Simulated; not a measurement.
# UAs2-type CeTe₂

Level of theory: DFT, r²SCAN, scalar-relativistic, no spin polarisation; plane waves to 500 eV with PAW datasets, Γ-centred 6×6×4 mesh, 0.05 eV Gaussian smearing; PAW files: the program's generated set soft_2.

```
CELL_PARAMETERS angstrom
4.56669 0.00000 0.00000
0.00000 4.56669 0.00000
0.00000 0.00000 8.83332
ATOMIC_POSITIONS crystal
Ce 0.50000 0.00000 0.26392
Ce 0.00000 0.50000 0.73608
Te 0.50000 0.00000 0.63298
Te 0.00000 0.50000 0.36702
Te 0.00000 0.00000 0.00000
Te 0.50000 0.50000 0.00000
```

The compound is reported in the structure type of the start.

The cell above was scaled in volume, and shape and atoms were relaxed at each volume within its symmetry. Energies are counted from the cell above.

```
V (Å³/atom)  ΔE (meV/atom)  P (GPa)
      29.47            9.5      2.5
      30.09            2.4      1.2
      30.70            0.0      0.0
      31.32              ?        ?
      31.93            7.8     -2.0
      32.85           23.3     -3.3
```

(1) Fill in the withheld row.

(2) What do the points give for the equilibrium volume, the bulk modulus and its pressure derivative (third-order Birch–Murnaghan)?

Answers:

(1) ΔE (meV/atom): 1.9, P (GPa): -1.0.

(2) V0 = 30.72 Å³/atom, B0 = 56 GPa, B0′ = 3.7.

B0·V0 = 56.3 GPa × 30.72 Å³ = 10.79 eV/atom sets the scale: near the minimum ΔE ≈ ½ B0 V0 x², with x = V/V0 − 1, and a pressure of 0.6 GPa squeezes the volume by about 1 %. At the ends of the curve: x = −4.1 % predicts 8.9 meV/atom and the run gives 9.5; x = +6.9 % predicts 25.9 meV/atom and the run gives 23.3. Compression costs more and expansion less than the parabola says, since the crystal stiffens as it shrinks; B0′ measures that.

No spin–orbit coupling, a notable omission for heavy elements. Spin polarisation wasn't allowed in this run, so with an open shell this may not be the ground state. The run is a metal.

Wall-clock times with 6 atoms in the input, where recorded: r2SCAN fixed-volume relaxation (5 runs), 26 to 30 s each; r2SCAN single point, 37 s. They ran on 4 threads of AMD EPYC 9B45 (Zen 5). Launch command: `dft run input.yaml --threads 4 --pin off --max-ram 8192MiB --backend cpu --events-out ev --progress --plain --runs-dir out`. This isn't a like-for-like benchmark. The hosts were shared with other jobs. The program was a development build.
